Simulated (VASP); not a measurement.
# CoS2: single point with PBEsol+U

Crystal: CoS2.

```
Co S
1.0
     0.00000    2.85215    2.85215
     2.85215    0.00000    2.85215
     2.85215    2.85215    0.00000
Co S
1 2
Direct
  0.00000 0.00000 0.00000
  0.25000 0.25000 0.25000
  0.75000 0.75000 0.75000
```

Measurements of this composition are mostly on another form, of space group No. 205.

```
Program                : VASP 6.6.1
Task                   : single point
Functional             : PBEsol
Potentials or basis    : VASP PAW PBE potentials, release 64 (Co, S)
Cutoff                 : 520 eV
k mesh                 : 6 × 6 × 6
Occupations            : gaussian, width 0.05 eV
Spin                   : collinear spin, ferromagnetic start
Starting moments       : [2.0, 0.0, 0.0] μB
Hubbard terms          : Co d U = 6 eV
Further INCAR settings : ALGO = Fast; EDIFF = 1e-06
```

```yaml
Pressure: 2.3 GPa
Band_gap_on_the_k_mesh: none (metal or under the smearing width)
Net_moment: 1.69 μB per cell
Site_moments: Co +2.33; S -0.22 μB
Valence_electrons_inside_the_program's_atomic_spheres: Co 8.05; S 3.60
```

Levels at points of the mesh, in eV from the Fermi level:
Spin up:
| k point | band 7 | band 8 | band 9 | band 10 | band 11 | band 12 | band 13 | band 14 | band 15 |
| --- | --- | --- | --- | --- | --- | --- | --- | --- | --- |
| (0.00, 0.00, 0.00) | -5.01 | -1.80 | -1.80 | -1.80 | -0.07 | -0.07 | -0.07 | 4.11 | 4.11 |
| (0.50, 0.00, 0.00) | -5.06 | -3.04 | -3.04 | -2.91 | -2.59 | -1.15 | -1.15 | 7.17 | 7.98 |
| (0.50, 0.50, 0.00) | -5.40 | -4.94 | -4.83 | -4.60 | 1.73 | 1.73 | 2.12 | 2.22 | 8.43 |
Spin down:
```
           k point  band 7  band 8  band 9  band 10  band 11  band 12  band 13  band 14
(0.00, 0.00, 0.00)   -3.59   -0.34   -0.34    -0.34     3.13     3.13     3.13     4.12
(0.50, 0.00, 0.00)   -3.26   -2.82   -2.46    -2.46     2.06     2.61     2.61     7.47
(0.50, 0.50, 0.00)   -3.32   -0.66   -0.66     1.76     2.11     2.55     3.26     3.26
```

Eigenvalues of the final occupation matrices:
| site | spin | trace | eigenvalues |
| --- | --- | --- | --- |
| site 1 d | 1 | 4.82 | 0.96 0.96 0.97 0.97 0.97 |
| site 1 d | 2 | 2.49 | 0.20 0.20 0.20 0.94 0.94 |

It took 25 s on 1 thread of Intel(R) Xeon(R) Platinum 8375C CPU @ 2.90GHz (Ice Lake), with other jobs on the host, peak memory 0.19 GiB.

Caveat: the PAW data sets were made with another functional, which shifts forces and pressure a little; a cell with one magnetic atom can't hold antiferromagnetic order, which such compounds often take. The state reached can hang on the start; a lower one may exist.
